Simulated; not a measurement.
The elements of this relaxed trial crystal are hidden behind letters.

```
lattice vectors (Å)
   6.0733    0.0000    0.0000
   0.0000    6.0733    0.0000
   0.0000    0.0000    3.0303
fractional positions
X 0.2602 0.7398 0.0000
X 0.2602 0.2602 0.0000
X 0.7398 0.7398 0.0000
X 0.7398 0.2602 0.0000
Z 0.5000 0.5000 0.5000
Q 0.5000 0.0000 0.5000
Q 0.0000 0.0000 0.5000
Q 0.0000 0.5000 0.5000
```

Theory: DFT PBE, scalar-relativistic, plane waves, PAW. Settings of the last relaxation (8-atom cell): 420 eV, 6×6×12 k points, Gaussian smearing of 0.10 eV, no spin polarisation.

```
Space group                               : P4/mmm (No. 123)
Conventional cell                         : a = 6.073 Å, c = 3.030 Å
Volume per atom                           : 13.97 Å³
Density                                   : 7.22 g/cm³
Formation energy                          : −0.80 eV/atom
Gap on the 6×6×12 mesh of the 8-atom cell : 0 eV (a metal)
```

Energies are uncorrected and count from the elements' standard states at the same level.

Question: X is a p-block element of period 3, Z is a d-block element of period 4 and Q is a d-block element of period 5. Which elements are they?

Answer: X = Al, Z = Ni, Q = Pd, so the formula is Al4NiPd3. Density times volume gives a mean mass of 7.22 × 13.97/1.6605 = 60.7 u per atom, and this set has 60.7 u. Around Al lie 2 Ni at 2.56 Å, 6 Pd at 2.63–2.70 Å and 6 Al at 2.91–3.16 Å; Ni is surrounded by 8 Al at 2.56 Å, 2 Ni at 3.03 Å and 4 Pd at 3.04 Å; Pd on a site of symmetry mmm has 8 Al at 2.63 Å, 4 Pd at 3.03–3.04 Å and 2 Ni at 3.04 Å; 1 more site not described. Other sets within the hints have nearly the same mass, so mass alone doesn't settle it; this one was computed.

Trial moments died out on the coarse mesh, so the last step has no spin; another magnetic start might hold. A later test with randomly moved atoms came back to the same energy, though modes that don't fit the test's cell weren't probed.

Wall time of the runs with 8 atoms in the input, where recorded: PBE single point (2 runs), 6.5 to 9.2 s each; PBE cell relaxation, 18 s. They ran on 4 threads of Intel Xeon Platinum 8259CL (Skylake/Cascade Lake). Launch command: `dft run input.yaml --threads 4 --pin off --max-ram 8192MiB --backend cpu --events-out ev --progress --plain --runs-dir out`. This isn't a like-for-like benchmark. The hosts were shared, and the program was a development build.
